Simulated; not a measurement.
The calculation used an electronic-structure code, DFT PBE, scalar-relativistic, plane waves, PAW. All cells share a 420 eV cutoff and Γ-centred k meshes spaced at most about 0.3 Å⁻¹ (about 0.25 or finer for metals, 2π included). No spin polarisation in the final relaxations.

These are static total energies at zero pressure.

Compare these two cells of ZnSb₂O, each relaxed at this level.

A.

```cif
data_structure
_symmetry_space_group_name_H-M 'P4/mmm'
_symmetry_Int_Tables_number 123
_cell_length_a 3.2089
_cell_length_b 3.2089
_cell_length_c 7.1961
_cell_angle_alpha 90.000
_cell_angle_beta 90.000
_cell_angle_gamma 90.000
_cell_volume 74.10
loop_
_atom_site_label
_atom_site_type_symbol
_atom_site_symmetry_multiplicity
_atom_site_Wyckoff_symbol
_atom_site_fract_x
_atom_site_fract_y
_atom_site_fract_z
_atom_site_occupancy
Zn1 Zn 1 d 0.50000 0.50000 0.50000 1
Sb1 Sb 2 g 0.00000 0.00000 0.79048 1
O1 O 1 c 0.50000 0.50000 0.00000 1
```

B.

```cif
data_structure
_symmetry_space_group_name_H-M 'P6mm'
_symmetry_Int_Tables_number 183
_cell_length_a 5.4544
_cell_length_b 5.4544
_cell_length_c 3.5087
_cell_angle_alpha 90.000
_cell_angle_beta 90.000
_cell_angle_gamma 120.000
_cell_volume 90.40
loop_
_atom_site_label
_atom_site_type_symbol
_atom_site_symmetry_multiplicity
_atom_site_Wyckoff_symbol
_atom_site_fract_x
_atom_site_fract_y
_atom_site_fract_z
_atom_site_occupancy
Zn1 Zn 1 a 0.00000 0.00000 0.59039 1
Sb1 Sb 2 b 0.33333 0.66667 0.98045 1
O1 O 1 a 0.00000 0.00000 0.09213 1
```

Question: Which form is favoured at zero pressure, and by what margin per atom?

Answer: B is lower, by 278 meV/atom. A has space group P4/mmm (No. 123), 18.5 Å³/atom and no gap on its mesh; B has space group P6mm (No. 183), 22.6 Å³/atom and no gap. Counting Sb or Zn atoms around O (for each partner element, those within 1.25 times its shortest distance or 1.15 times the sum of covalent radii, where it is the nearest in units of that sum or under 1.3; the shortest distance is added where it is long for a bond), A has O 8 from 2.7 Å and B has O 2. A holds Sb–Sb pairs (shortest 3.02 Å); in B the shortest Sb–Sb distance is 3.15 Å, near bonding range too. The lower one is the more open, so pressure narrows the difference. In A, Zn is surrounded by 8 Sb at 3.09 Å, 4 Zn at 3.21 Å and 2 O at 3.60 Å; around Sb lie 4 O at 2.72 Å, 1 Sb at 3.02 Å, 4 Zn at 3.09 Å and 4 Sb at 3.21 Å; around O lie 8 Sb at 2.72 Å, 4 O at 3.21 Å and 2 Zn at 3.60 Å. In B, Zn is surrounded by 2 O at 1.75–1.76 Å, 6 Sb at 3.43 Å, 2 Zn at 3.51 Å and 6 Sb at 3.81 Å; Sb is surrounded by 3 Sb at 3.15 Å, 3 O at 3.17 Å, 3 Zn at 3.43 Å, 2 Sb at 3.51 Å and 3 Zn at 3.81 Å; around O lie 2 Zn at 1.75–1.76 Å and 6 Sb at 3.17 Å. Both come from invented guesses.

Spin–orbit coupling, which can matter for Sb, is left out. Cells relaxed within their symmetry can be saddle points.

Time and hardware: of two of the runs behind this (PBE cell relaxation; inputs of 4 atoms), the shorter took 1.8 min of wall time and the longer 10 min, on one thread of Intel Xeon at 2.7 GHz. Launch command: `dft run input.yaml --threads 1 --pin off --max-ram 2560MiB --backend cpu --events-out ev --progress --plain --runs-dir out`. The hosts were shared with other jobs. The program was a development build.
